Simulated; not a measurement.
# Structure relaxation of CuRuSe₃

These are results of DFT PBE, scalar-relativistic, plane waves, PAW, not measurements. Cutoff 420 eV, Γ-centred k mesh, Gaussian smearing, no spin polarisation in the final step.

The start puts CuRuSe₃ on the cubic perovskite structure type (Pm-3m, No. 221), with Cu in place of Sr, Ru in place of Ti, Se in place of O, at a guessed volume.

```xyz
5
Lattice="4.6214 0.0000 0.0000 0.0000 4.6214 0.0000 0.0000 0.0000 4.6214" Properties=species:S:1:pos:R:3 pbc="T T T"
Cu    0.0000    0.0000    0.0000
Ru    2.3107    2.3107    2.3107
Se    0.0000    2.3107    2.3107
Se    2.3107    0.0000    2.3107
Se    2.3107    2.3107    0.0000
```

Cell and atoms relax at zero pressure; the relaxation can't lower the symmetry of the start. After a coarse first stage the cell is made exact in the group found at 0.06 Å.

Formation energies are uncorrected and refer to the elements' standard structures at the same level.

Q: What does it relax into?

A: It keeps Pm-3m (No. 221). The result still has the cubic perovskite structure. Conventional cell: a = 4.857 Å. Around Cu lie 12 Se at 3.43 Å; Ru has 6 Se at 2.43 Å; Se has 2 Ru at 2.43 Å.

```cif
data_structure
_symmetry_space_group_name_H-M 'Pm-3m'
_symmetry_Int_Tables_number 221
_cell_length_a 4.8570
_cell_length_b 4.8570
_cell_length_c 4.8570
_cell_angle_alpha 90.000
_cell_angle_beta 90.000
_cell_angle_gamma 90.000
_cell_volume 114.58
loop_
_atom_site_label
_atom_site_type_symbol
_atom_site_symmetry_multiplicity
_atom_site_Wyckoff_symbol
_atom_site_fract_x
_atom_site_fract_y
_atom_site_fract_z
_atom_site_occupancy
Cu1 Cu 1 a 0.00000 0.00000 0.00000 1
Ru1 Ru 1 b 0.50000 0.50000 0.50000 1
Se1 Se 3 c 0.00000 0.50000 0.50000 1
```

Q: What are its volume, energy, density and gap?

A: The volume per atom is 22.92 Å³, the density is 5.82 g/cm³ and the energy over the elements is 0.71 eV/atom. The gap on the 8×8×8 mesh is 0 eV (a metal).

The final run used a 8×8×8 mesh on its 5-atom cell and 0.10 eV smearing. For metals, differences of a few meV/atom aren't resolved. A structure relaxed within its symmetry needn't be a true minimum.

Cost: 3 runs of about 1.9 core-minutes in all, on Arm Neoverse N1 (shared hosts).